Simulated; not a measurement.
# Al (bcc type): a single-point run

Aim: a sound single-point run of Al (bcc type).

Program: an electronic-structure code. Level of theory: DFT, LDA, PAW with the program's default frozen-core files, scalar-relativistic. These are calculated values, not measurements.

## Step 1: Starting point

The structure is cubic, space group Im-3m (No. 229). Conventional cell: a = 2.564 Å, b = 2.564 Å, c = 2.564 Å, α = 90.00°, β = 90.00°, γ = 90.00°. Around Al (site symmetry m-3m) lie 8 Al at 2.22 Å.

Coordinates:

```xyz
1
Lattice="-1.2821 1.2821 1.2821 1.2821 -1.2821 1.2821 1.2821 1.2821 -1.2821" Properties=species:S:1:pos:R:3 pbc="T T T"
Al    0.0000    0.0000    0.0000
```

## Step 2: Input and run

File input.yaml:

```yaml
crystal:
  lattice:
    - [-1.282106329, 1.282106329, 1.282106329]
    - [1.282106329, -1.282106329, 1.282106329]
    - [1.282106329, 1.282106329, -1.282106329]
  atoms:
    - { symbol: Al, position: [0.0, 0.0, 0.0] }
kpoints:
  mp_grid: { grid: [19, 18, 20] }
scf:
  occupations: { method: fermi_dirac, width: 0.08 }
  max_iter: 50
hamiltonian:
  xc: lda
  pseudopotentials: { kind: paw }
output:
  forces: true
  stress: true
  eigenvalues: true
  populations: true
```

Command:

```console
$ dft run input.yaml --threads 1 --pin off --max-ram 2048MiB --backend cpu --events-out ev --progress --plain --runs-dir out
```

**Question.** How will this run end, and is anything wrong with its input?

This run ends as converged, with warnings (symmetry narrowed by mesh). It gives a pressure of 190 GPa, which is large; a structure far from rest gives such values too, whatever the setting.

The suspect setting: kpoints.mp_grid.grid is [19, 18, 20]. What could go wrong: uneven k-mesh. The run converged, but that does not make its result sound.

The test: set kpoints.mp_grid.grid to [19, 19, 19].

Of two timed runs behind this, the shorter took 1.7 s of wall time and the longer 24 s, on one thread of Arm Neoverse V1. The hosts were shared, so the times are rough. The program was a development build.
